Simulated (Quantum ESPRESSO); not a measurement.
# CuO under changes of volume

One of the cells (9.699 Å³/atom); the others are scaled copies at fixed shape and fractional positions:

```xyz
4
Lattice="3.1795 0.0000 0.0000 -1.5898 2.7536 0.0000 0.0000 0.0000 4.4315" Properties=species:S:1:pos:R:3 pbc="T T T"
Cu    0.0000    0.0000    0.0000
Cu    0.0000    0.0000    2.2157
O     0.0000    1.8357    1.1079
O     1.5898    0.9179    3.3236
```

Measurements of this composition are mostly on another form, of space group No. 15.

| Item | Value |
| --- | --- |
| Program | Quantum ESPRESSO 7.5 |
| Functional | PBE |
| Potentials or basis | SSSP 1.3 efficiency PBE |
| Cutoff | 748 eV |
| Density cutoff | 5987 eV |
| k mesh | 10 × 10 × 6 |
| Occupations | fermi-dirac, width 0.05 eV |
| Spin | no spin polarisation |

| volume (Å³/atom) | energy over the lowest point (meV/atom) | pressure (GPa) |
| --- | --- | --- |
| 9.117 | 53.22 | 19.7 |
| 9.311 | 31.97 | 14.6 |
| 9.505 | 16.61 | 10.0 |
| 9.699 | 6.52 | 5.9 |
| 9.893 | ? | ? |
| 10.087 | 0.00 | -1.0 |
| 10.281 | 2.61 | -4.0 |

Task: What does the run at 9.893 Å³/atom give?

Result: Energy over the lowest point 1.16 meV/atom; pressure 2.2 GPa.

Worked out: A Birch-Murnaghan fit of order 3 (a polynomial in V^(-2/3)) to the other rows has its minimum at 10.05 Å³/atom with B0 = V·E''(V) = 165 GPa and B' = 4.7 at fixed shape and positions, which overstates the stiffness. It gives 1.15 meV/atom at 9.893 Å³/atom, against the run's 1.16, and -dE/dV = 2.6 GPa, against 2.2.

Energies are extrapolated to zero smearing.

Caveats: the run has no spin polarisation.

Timing: 7 timed runs behind this (PBE single point; inputs of 4 atoms) took 44 to 58 s of wall time each (median 54 s), on one thread of Intel Xeon at 2.7 GHz. Launch command: `OMP_NUM_THREADS=1 pw.x -in pw.in > pw.out`. The hosts were shared with other jobs, which can slow a run.
